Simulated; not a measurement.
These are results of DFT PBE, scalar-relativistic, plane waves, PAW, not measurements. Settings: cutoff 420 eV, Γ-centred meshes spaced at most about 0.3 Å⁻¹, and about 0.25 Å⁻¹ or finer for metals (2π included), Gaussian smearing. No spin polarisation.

Each guess is relaxed in cell and atoms at zero pressure, on a coarse mesh first where it starts far from rest and then on a converged one. The steps can't lower the symmetry of the start, but it can rise. Energies are static (0 K, no zero-point motion).

Two unrelaxed guesses for La₂OF₂:

Guess 1.

```yaml
crystal:
  lattice:
    - [-2.08227, 2.08227, 5.21589]
    - [2.08227, -2.08227, 5.21589]
    - [2.08227, 2.08227, -5.21589]
  atoms:
    - { symbol: La, position: [0.75000, 0.25000, 0.50000] }
    - { symbol: La, position: [0.25000, 0.75000, 0.50000] }
    - { symbol: O, position: [0.00000, 0.00000, 0.00000] }
    - { symbol: F, position: [0.37450, 0.37450, 0.00000] }
    - { symbol: F, position: [0.62550, 0.62550, 0.00000] }
```

Guess 2.

```yaml
crystal:
  lattice:
    - [4.01895, 0.00000, 0.00000]
    - [-2.00948, 3.48051, 0.00000]
    - [0.00000, 0.00000, 6.60540]
  atoms:
    - { symbol: La, position: [0.66667, 0.33333, 0.36159] }
    - { symbol: La, position: [0.33333, 0.66667, 0.63841] }
    - { symbol: O, position: [0.00000, 0.00000, 0.00000] }
    - { symbol: F, position: [0.66667, 0.33333, 0.75297] }
    - { symbol: F, position: [0.33333, 0.66667, 0.24703] }
```

Question: Where do they end, and which end is lower?

Answer: Guess 2 ends lower, by 0.46 eV/atom. Guess 1: I4/mmm at 18.1 Å³/atom → I4/mmm at 17.2 Å³/atom; Guess 2: P-3m1 at 18.5 Å³/atom → P-3m1 at 19.6 Å³/atom. Counting F or O atoms around La (for each partner element, those within 1.25 times its shortest distance or 1.15 times the sum of covalent radii, where it is the nearest in units of that sum or under 1.3; a plus sign parts groups by distance over the sum of covalent radii), the end of guess 1 has La 4+4 and the end of guess 2 has La 7. End of guess 1. Conventional cell: a = 4.731 Å, c = 7.672 Å. Around La lie 4 F at 2.48 Å and 4 O at 3.05 Å; O is surrounded by 2 F at 2.66 Å and 8 La at 3.05 Å; F has 1 F at 2.36 Å, 4 La at 2.48 Å and 1 O at 2.66 Å. End of guess 2. Conventional cell: a = 4.121 Å, c = 6.659 Å. La is surrounded by 3 F at 2.38 Å, 3 O at 2.77 Å and 1 F at 2.79 Å; around O lie 6 F at 2.75 Å and 6 La at 2.77 Å; around F lie 3 La at 2.38 Å, 3 O at 2.75 Å and 1 La at 2.79 Å.

Ends held by symmetry can be saddle points. Neither end is the lowest form computed: that has space group P-3m1 (No. 164) and lies 185 meV/atom below the better end. Some types were kept out of the candidates beforehand, so the set may lack a known form.
